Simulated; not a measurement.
Computed with DFT PBE, scalar-relativistic, plane waves, PAW. All cells share a 420 eV cutoff and Γ-centred k meshes spaced at most about 0.3 Å⁻¹ (about 0.25 or finer for metals, 2π included). Spin is collinear.

These are static total energies at zero pressure.

Compare these two cells of GdSc₂F₃, each relaxed at this level.

1. (parallel moments up to 6.5 μB, with smaller opposite ones on Sc)

```
CELL_PARAMETERS angstrom
6.18107 0.00000 0.00000
-3.09053 5.35296 0.00000
0.00000 0.00000 4.19269
ATOMIC_POSITIONS crystal
Sc 0.33333 0.66667 0.50000
Sc 0.66667 0.33333 0.50000
Gd 0.00000 0.00000 0.00000
F 0.33333 0.66667 0.00000
F 0.66667 0.33333 0.00000
F 0.00000 0.00000 0.50000
```

2. (parallel moments up to 6.7 μB)

```
CELL_PARAMETERS angstrom
6.03748 0.00000 0.00000
-3.01874 5.22861 0.00000
0.00000 0.00000 4.21612
ATOMIC_POSITIONS crystal
Sc 0.33333 0.66667 0.50000
Sc 0.66667 0.33333 0.50000
Gd 0.00000 0.00000 0.50000
F 0.33333 0.66667 0.00000
F 0.66667 0.33333 0.00000
F 0.00000 0.00000 0.00000
```

Question: Which is lower in energy, and by how much?

Answer: Cell 2 is lower, by 268 meV/atom. Cell 1 has space group P6/mmm (No. 191), 23.1 Å³/atom and no gap on its mesh; cell 2 has space group P6/mmm (No. 191), 22.2 Å³/atom and no gap. The denser one is the lower, and pressure would at first widen the difference. In cell 1, Sc is surrounded by 2 F at 2.10 Å; around Gd lie 2 F at 2.10 Å; F on a site of symmetry -6m2 has 2 Sc at 2.10 Å; 1 more site not described. In cell 2, around Sc lie 2 F at 2.11 Å, 3 Sc at 3.49 Å and 3 Gd at 3.49 Å; around Gd lie 2 F at 2.11 Å and 6 Sc at 3.49 Å; around F on a site of symmetry -6m2 lie 2 Sc at 2.11 Å; 1 more site not described. Both come from invented guesses.

In such compounds of Gd a zero gap at this level may well be an artefact, since no Hubbard U is applied. Another magnetic order may lie lower. Cells relaxed within their symmetry can be saddle points.
